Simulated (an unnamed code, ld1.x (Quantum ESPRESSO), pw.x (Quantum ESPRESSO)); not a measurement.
## Equation-of-state test of one ultrasoft potential (Ge (Z = 32))

```json
{
  "Element": "Ge (Z = 32)",
  "Generator": "ld1.x (Quantum ESPRESSO) 7.5",
  "Type": "ultrasoft",
  "Functional": "PBE",
  "Relativity": "scalar-relativistic",
  "Frozen core": "[Ar]",
  "Valence charge": "14",
  "Reference configuration": "3d10 4s1 4p3",
  "Partial waves": "4s (bound): rcut 1.20, rcutus 1.50 bohr; 4s channel at 0.65 Ry: rcut 1.20, rcutus 1.50 bohr; 4p (bound): rcut 1.80, rcutus 2.50 bohr; 4p channel at 1.55 Ry: rcut 1.80, rcutus 2.50 bohr; 3d (bound): rcut 1.10, rcutus 1.40 bohr; 3d channel at -1.05 Ry: rcut 1.10, rcutus 1.40 bohr; 4f channel at 0.1 Ry: rcut 1.55, rcutus 1.90 bohr; 4f channel at 1.75 Ry: rcut 1.55, rcutus 1.90 bohr",
  "Local potential": "all-electron potential smoothed inside 1.10 bohr (lloc = -1)",
  "Core correction": "none",
  "Augmentation charge": "PSQ, inside the norm-conserving radii"
}
```

Atomic tests: ghost test: ghost state, extra bound levels that the all-electron valence spectrum of the same l lacks: s at -91.8 eV (f not tested); a true bound ghost makes a file unfit for plane-wave use (spherical-Bessel basis up to 400 Ry, 20 bohr box); configuration tests: 1 of 7 tests not solved or not reliable; lowest eigenvalue of the overlap operator: -2.19 (f channel); it is negative, so in a basis up to 400 Ry S is not positive definite.

Crystal test: bcc Ge in pw.x 7.5, no spin, 14³ k-points, Fermi–Dirac smearing 0.01 Ry, cutoffs 120/900 Ry. The lattice is a test structure that the element need not adopt, and mesh and smearing are coarse.

pw.x input:

```
&control
  calculation='scf', prefix='x', pseudo_dir='./', outdir='./tmp', tstress=.true., disk_io='none'
/
&system
  ibrav=0, nat=1, ntyp=1, ecutwfc=120, ecutrho=900, nbnd=15,
  occupations='smearing', smearing='fd', degauss=0.01
/
&electrons
  conv_thr=1e-09, mixing_beta=0.4, electron_maxstep=70
/
ATOMIC_SPECIES
Ge 1.0 Ge.UPF
CELL_PARAMETERS angstrom
  -1.69153811 1.69153811 1.69153811
  1.69153811 -1.69153811 1.69153811
  1.69153811 1.69153811 -1.69153811
ATOMIC_POSITIONS crystal
Ge 0.0000 0.0000 0.0000
K_POINTS automatic
14 14 14 0 0 0
```

```bash
pw.x < Ge.scf.in > Ge.scf.out
```

**Question.** How does the run end?

**Answer.** Failed (cdiaghg: S matrix not positive definite). The atomic test gives a lowest overlap eigenvalue of -2.19 in the f channel. Note: ghost state, extra bound levels that the all-electron valence spectrum of the same l lacks: s at -91.8 eV (f not tested). A true bound ghost makes a file unfit for plane-wave use. Its overlap operator is not positive definite. Atomic configuration tests: 1 of 7 tests not solved or not reliable. The log shows:

```
Message from routine setup:
     using ibrav=0 with symmetry is DISCOURAGED, use correct ibrav instead
     lattice parameter (alat)  =       5.5366  a.u.
     unit-cell volume          =     130.6478 (a.u.)^3
     number of electrons       =        14.00
     number of Kohn-Sham states=           15
     kinetic-energy cutoff     =     120.0000  Ry
     charge density cutoff     =     900.0000  Ry
     scf convergence threshold =      1.0E-09
     Exchange-correlation= PBE
     number of k points=   104  Fermi-Dirac smearing, width (Ry)=  0.0100
     iteration #  1     ecut=   120.00 Ry     beta= 0.40
     total energy              =    -196.93024045 Ry
     estimated scf accuracy    <       4.44582146 Ry
     iteration #  2     ecut=   120.00 Ry     beta= 0.40
     Error in routine cdiaghg (46):
     S matrix not positive definite
```
